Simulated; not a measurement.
Tubes are rolled from the relaxed ZnS monolayer (P-6m2, bond 2.24 Å, gap on the mesh 2.55 eV), with Zn inside where it is buckled; atoms and period are relaxed, and energies count from the flat sheet.

Computed with DFT PBE, scalar-relativistic, plane waves, PAW.

Cutoff 420 eV, Gaussian smearing of 0.05 eV, energies at zero smearing, symmetry of each start kept, no spin polarisation.

```
start atoms k mesh excess energy (meV/atom) period (Å) mean diameter (Å) gap on the mesh (eV) highest filled level or Fermi level under vacuum (eV)
(3,3)     12  1×1×12                     -28.3       3.794               6.52                  2.66                                                   6.00
(4,0)     16   1×1×7                     -11.8       6.347               5.23                  2.83                                                   6.09
```

An odd mesh misses points on the zone edge, so a gap read on it can be too wide.

Time and hardware: 3 timed runs behind this (PBE cell relaxation; inputs of 2 to 16 atoms) needed 1.5 to 44 s of wall time each, on 4 threads of AMD EPYC 9R45 (Zen 5). The hosts were shared with other jobs. The program was a development build.
